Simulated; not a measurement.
## Levels of theory for AlB2Sb3 (ordering on zincblende)

All numbers come from an electronic-structure code. Values at 0 K without nuclear motion; no magnetic order is allowed, and the phase may be a hypothetical one.

The cell is AlB2Sb3, ordered on the zincblende lattice (P3m1) with 6 atoms a cell; cell and atoms were relaxed with r2SCAN. The symmetry is P3m1 (No. 156, trigonal); a = 3.910 Å, c = 9.825 Å in the conventional setting, 21.69 Å³ an atom. B is surrounded by 4 Sb at 2.29–2.37 Å; B is surrounded by 4 Sb at 2.28–2.37 Å; Al is surrounded by 4 Sb at 2.53–2.67 Å; Sb is surrounded by 4 B at 2.28–2.37 Å; Sb is surrounded by 3 B at 2.37 Å and 1 Al at 2.67 Å; Sb is surrounded by 1 B at 2.29 Å and 3 Al at 2.53 Å.

```xyz
6
Lattice="3.9104 0.0000 0.0000 -1.9552 3.3865 0.0000 0.0000 0.0000 9.8253" Properties=species:S:1:pos:R:3 pbc="T T T"
B     0.0000    0.0000   -0.1308
B     1.9552    1.1288    6.7135
Al    0.0000    2.2577    3.3091
Sb    1.9552    1.1288    8.9891
Sb    0.0000    2.2577    5.9820
Sb    0.0000    0.0000    2.1567
```

Relaxed lattice by functional, symmetry kept:
```json
{"functional": "PBE", "k mesh": "12×12×4", "a (Å)": "3.923", "c (Å)": "9.898", "volume (Å³/atom)": "21.99"}
{"functional": "r2SCAN", "k mesh": "12×12×2", "a (Å)": "3.910", "c (Å)": "9.825", "volume (Å³/atom)": "21.69"}
```

Gaps on the r2SCAN cell, each the least over its mesh and the special points:
```
  level   k mesh             gap (eV)      kind                edges  least direct gap (eV)
    PBE  12×12×4  none (overlap 0.01)         –                    –                      –
PBE+SOC  12×12×4  none (overlap 0.10)         –                    –                      –
 r2SCAN  12×12×4                 0.13  indirect  Γ → (0, 0.417, 1/4)                   0.23
  HSE06    6×6×2                 0.46  indirect                Γ → M                   0.66
```
All runs use a smearing of 0.02 eV.
Wave cutoffs: 420 eV, 500 eV (r2SCAN).
Points off the special ones are mesh points or PBE's searched band edges, reused at the other levels.

HSE06 gives an indirect gap of 0.46 eV, from Γ to M; the least direct gap is 0.66 eV at Γ. With PBE+SOC the bands overlap by 0.10 eV (counted from 1, band 54 peaks at Γ and band 55 bottoms out at k = (0, 0.417, 1/4)): no gap. With so small a gap spin-orbit coupling can invert the bands, which the size of the gap doesn't show: the edges may have crossed and parted again.

The levels disagree on the kind of gap: indirect with r2SCAN, HSE06; no gap with PBE, PBE+SOC.

Only the levels marked +SOC include spin-orbit coupling.

Where bands overlap the cell is a metal at that level, and these k meshes limit energies, forces and stress. Overlaps of a few tenths of an eV in semilocal functionals can be an artefact that a hybrid or GW lifts.

Coordinates of k points refer to the reciprocal vectors of the primitive cell of the runs.

The meshes of the hybrids are coarse, so their gaps aren't converged to the digits shown.

Timing: 6 timed runs behind this (inputs of 6 atoms) needed 18 s to 3.6 min of wall time each (median 71 s), on 4 threads of AMD EPYC (Zen 3). Of these: PBE band structure, 18 s; r2SCAN single point, 27 s; r2SCAN relaxation, 65 s; PBE relaxation, 86 s; HSE06 single point, 3.6 min. Launch command: `dft run input.yaml --threads 4 --pin off --max-ram 6451MiB --backend cpu --events-out ev --progress --plain --runs-dir out`. The times give a sense of scale, and aren't a controlled comparison. The hosts were shared, and the program was a development build.
